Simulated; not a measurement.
The elements of this relaxed trial crystal are hidden behind letters.

```
lattice vectors (Å)
   1.9605   -4.8826    0.0000
   1.9605    4.8826    0.0000
   0.0000    0.0000   11.2910
fractional positions
X 0.7837 0.2163 0.2500
X 0.2163 0.7837 0.7500
Z 0.1213 0.8787 0.0376
Z 0.1213 0.8787 0.4624
Z 0.8787 0.1213 0.5376
Z 0.8787 0.1213 0.9624
Q 0.9392 0.0608 0.1330
Q 0.9392 0.0608 0.3670
Q 0.0608 0.9392 0.6330
Q 0.0608 0.9392 0.8670
Q 0.6726 0.3274 0.4237
Q 0.6726 0.3274 0.0763
Q 0.3274 0.6726 0.9237
Q 0.3274 0.6726 0.5763
Q 0.2177 0.7823 0.2500
Q 0.7823 0.2177 0.7500
```

Theory: DFT PBE, scalar-relativistic, plane waves, PAW. Plane waves to 420 eV, an 8×8×4 mesh through Γ for the 16-atom cell and 0.10 eV Gaussian smearing; no spin polarisation.

* Space group: Cmcm (No. 63)
* Conventional cell: a = 3.921 Å, b = 9.765 Å, c = 11.291 Å
* Volume per atom: 13.51 Å³
* Density: 6.83 g/cm³
* Energy over the elements: −2.58 eV/atom
* Gap on the 8×8×4 mesh of the 16-atom cell: 0.07 eV by band count, less than the smearing, so the run treats it as a metal

Energies are uncorrected and count from the elements' standard states at the same level.

Task: X is a d-block element of period 6, Z is a d-block element of period 5 and Q is a p-block element of period 2. Which elements are they?

Result: X = Hf, Z = Nb, Q = O, so the formula is HfNb2O5. Density times volume gives a mean mass of 6.83 × 13.51/1.6605 = 55.6 u per atom, and this set has 55.5 u. Hf has 4 O at 2.01–2.06 Å, 2 O at 2.24 Å and 6 Nb at 3.38–3.48 Å; Nb has 4 O at 2.01–2.08 Å, 1 O at 2.39 Å, 1 Nb at 2.52 Å, 1 O at 2.58 Å, 2 Nb at 3.30 Å and 3 Hf at 3.38–3.48 Å; O on a site of symmetry m is surrounded by 1 Hf at 2.01 Å and 2 Nb at 2.01–2.08 Å; 2 more sites not described. Other sets within the hints have nearly the same mass, so mass alone doesn't settle it; this one was computed.

These runs have no spin–orbit coupling, which can matter for Hf. Symmetry constrained the relaxation, so the result can be a saddle point. Small gaps are read on the mesh alone, and bands can cross between its points.

Wall time of the runs with 16 atoms in the input, where recorded: PBE single point, 3.2 min; PBE cell relaxation (3 runs), 5.7 to 12 min each. They ran on one thread of Intel Xeon at 2.5 GHz (Skylake/Cascade Lake). Launch command: `dft run input.yaml --threads 1 --pin off --max-ram 2560MiB --backend cpu --events-out ev --progress --plain --runs-dir out`. This isn't a like-for-like benchmark. The hosts were shared, and the program was a development build.
